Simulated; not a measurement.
All numbers below come from DFT PBE, scalar-relativistic, plane waves, PAW. All cells share a 420 eV cutoff and Γ-centred k meshes spaced at most about 0.3 Å⁻¹ (about 0.25 or finer for metals, 2π included). No spin polarisation in the final relaxations.

These are static total energies at zero pressure. All come from trial cells, and lower structures may exist.

Problem. Which of these relaxed structures of Zr3SeS2 is the lowest in energy?
A.

```xyz
6
Lattice="3.1189 -5.6648 0.0000 3.1189 5.6648 0.0000 0.0000 0.0000 3.8532" Properties=species:S:1:pos:R:3 pbc="T T T"
Zr    1.5594    2.8324    0.0000
Zr    1.5594   -2.8324    0.0000
Zr    3.1189    0.0000    1.9266
Se    0.0000    0.0000    1.9266
S     3.1189    2.4764    1.9266
S     3.1189   -2.4764    1.9266
```

B.

```xyz
6
Lattice="3.2695 0.0000 0.0000 0.0000 3.2695 0.0000 0.0000 0.0000 9.8177" Properties=species:S:1:pos:R:3 pbc="T T T"
Zr    1.6348    1.6348    1.6994
Zr    1.6348    1.6348    4.9089
Zr    1.6348    1.6348    8.1183
Se    0.0000    0.0000    0.0000
S     0.0000    0.0000    3.3003
S     0.0000    0.0000    6.5174
```

C.

```xyz
6
Lattice="6.3632 0.0000 0.0000 -3.1816 5.5107 0.0000 0.0000 0.0000 3.6024" Properties=species:S:1:pos:R:3 pbc="T T T"
Zr    3.1816    0.0000    1.8012
Zr    1.5908    2.7553    1.8012
Zr   -1.5908    2.7553    1.8012
Se    0.0000    0.0000    0.0000
S     3.1816    1.8369    0.0000
S     0.0000    3.6738    0.0000
```

D.

```xyz
6
Lattice="3.5126 0.0000 0.0000 -1.7563 3.0420 0.0000 0.0000 0.0000 10.4595" Properties=species:S:1:pos:R:3 pbc="T T T"
Zr    0.0000    0.0000    1.8594
Zr    0.0000    0.0000    8.6001
Zr    0.0000    2.0280    5.2297
Se    0.0000    2.0280    0.0000
S     1.7563    1.0140    3.5631
S     1.7563    1.0140    6.8964
```

Solution. D. It has space group P-6m2 (No. 187); the next, B, with Se and S ordered on caesium chloride sites, space group P4/mmm (No. 123), lies 103 meV/atom higher. Counting S or Se atoms around Zr (for each partner element, those within 1.25 times its shortest distance or 1.15 times the sum of covalent radii, where it is the nearest in units of that sum or under 1.3), the lowest has Zr 6 and the next has Zr 8.

With atoms moved at random, P-6m2 came back. Other cells relaxed within their symmetry can be saddle points. Some structure types and database cells were kept out of the candidates from the start, so a known form may be missing.

Run times: 4 of the runs behind this (PBE cell relaxation; inputs of 6 atoms) took 52 s to 2.8 min of wall time each, on one thread of Arm Neoverse V2. Launch command: `dft run input.yaml --threads 1 --pin off --max-ram 2560MiB --backend cpu --events-out ev --progress --plain --runs-dir out`. The hosts were shared, so the times are rough. The program was a development build.
